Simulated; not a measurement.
# Mo3WSe8: the band gap up the ladder of functionals

The task here is to estimate one member of a computed series from the others.

Code: an electronic-structure code. PAW datasets, plane waves. Simulation only: spin-unpolarised, and no claim that this is the phase found in nature.

### The cell

The cell was relaxed beforehand with r2SCAN+rVV10.

Space group Pmm2 (No. 25), orthorhombic; a = 3.304 Å, b = 13.105 Å, c = 5.724 Å in the conventional setting, 20.65 Å³ an atom. Near W stand 6 Se at 2.52–2.53 Å; near Mo stand 6 Se at 2.53 Å; near Se stand 2 W at 2.53 Å and 1 Mo at 2.53 Å; near Se stand 3 Mo at 2.53 Å.

Structure file:

```xyz
12
Lattice="3.3041 0.0000 0.0000 0.0000 13.1047 0.0000 0.0000 0.0000 5.7239" Properties=species:S:1:pos:R:3 pbc="T T T"
W     1.6520    6.5524    4.7767
Mo    0.0000    0.0000    3.8159
Se    0.0000    8.2109    3.8167
Se    1.6520    1.6575    4.7701
Se    0.0000    4.8938    3.8167
Se    1.6520   11.4472    4.7701
Mo    0.0000    6.5524    1.9017
Mo    1.6520    0.0000    0.9540
Se    1.6520    8.2145    0.9528
Se    0.0000    1.6574    1.9080
Se    1.6520    4.8902    0.9528
Se    0.0000   11.4473    1.9080
```

Set-up of the first run:

The input, input.yaml:

```yaml
crystal:
  lattice:
    - [3.3040598479, 0.0, 0.0]
    - [0.0, 13.104729424, 0.0]
    - [0.0, 0.0, 5.7238957777]
  atoms:
    - { symbol: W, position: [0.5, 0.5, 0.8345117874] }
    - { symbol: Mo, position: [0.0, 0.0, 0.6666586212] }
    - { symbol: Se, position: [0.0, 0.6265616895, 0.6667986962] }
    - { symbol: Se, position: [0.5, 0.1264822335, 0.8333661295] }
    - { symbol: Se, position: [0.0, 0.3734383105, 0.6667986962] }
    - { symbol: Se, position: [0.5, 0.8735177665, 0.8333661295] }
    - { symbol: Mo, position: [0.0, 0.5, 0.3322375337] }
    - { symbol: Mo, position: [0.5, 0.0, 0.1666707361] }
    - { symbol: Se, position: [0.5, 0.6268367057, 0.1664584869] }
    - { symbol: Se, position: [0.0, 0.1264737105, 0.3333373332] }
    - { symbol: Se, position: [0.5, 0.3731632943, 0.1664584869] }
    - { symbol: Se, position: [0.0, 0.8735262895, 0.3333373332] }
kpoints:
  mp_grid: { grid: [8, 2, 4] }
  band_path:
    path:
      - [[0.0, 0.0, 0.0], [0.5, -7.814187019199e-18, -6.015047858443e-35], [0.5, 0.5, -2.427573511681e-35], [-1.003413671935e-36, 0.5, 3.587474346762e-35], [0.0, 0.0, 0.0], [2.282012039602e-52, 2.96747448107e-51, 0.5], [0.5, -7.814187019199e-18, 0.5], [0.5, 0.5, 0.5], [-1.102465377537e-35, 0.5, 0.5], [2.282012039602e-52, 2.96747448107e-51, 0.5]]
      - [[0.5, -7.814187019199e-18, -6.015047858443e-35], [0.5, -7.814187019199e-18, 0.5]]
      - [[-1.003413671935e-36, 0.5, 3.587474346762e-35], [-1.102465377537e-35, 0.5, 0.5]]
      - [[0.5, 0.5, -2.427573511681e-35], [0.5, 0.5, 0.5]]
    npoints: 10
hamiltonian:
  xc: pbe
scf:
  occupations: { method: fermi_dirac, width: 0.02 }
  n_extra_bands: 7
output:
  forces: true
  stress: true
  eigenvalues: true
  write_density: true
  write_potential: true
  elf: true
  volumetric_format: npy
```

Steps of the session up to this table: PBE bands along the symmetry lines; Single point with r2SCAN; HSE06 at the same geometry; PBE+SOC; PBE0 at the same geometry.

One table of the session follows, with a row left open; its other results are not shown here.

```
  level  gap (eV)
    PBE      0.90
 r2SCAN      1.02
  HSE06      1.40
PBE+SOC         ?
   PBE0      2.05
```

Estimate the missing values for PBE+SOC.

The run gave: gap (eV): 0.88. In the column «gap (eV)» it is the lowest.

Meshes: PBE 8×2×4, r2SCAN 8×2×4, HSE06 4×2×4, PBE+SOC 8×2×4, PBE0 4×2×4

PBE+SOC gives the least gap, 0.88 eV, and PBE0 the largest, 2.05 eV. Against HSE06, PBE is short by 0.50 eV, at 65 % of it, and r2SCAN 73 %. PBE0 lies 0.65 eV above HSE06, which differs from it by screening the long-range exchange.

To keep in mind: Warnings in the runs' records: stress exchange threshold loose, stress scf threshold loose.

Run times: 5 timed runs behind this (inputs of 12 atoms) took 21 s to 3.3 min of wall time each (median 32 s), on one NVIDIA H100 GPU, with 2 threads of AMD EPYC 7R13 (Zen 3). Among them: PBE band structure, 21 s; r2SCAN single point, 32 s; PBE0 single point, 2.9 min; HSE06 single point, 3.3 min. Each time covers all that its run computed. The hosts were shared, so the times are rough. The program was a development build.
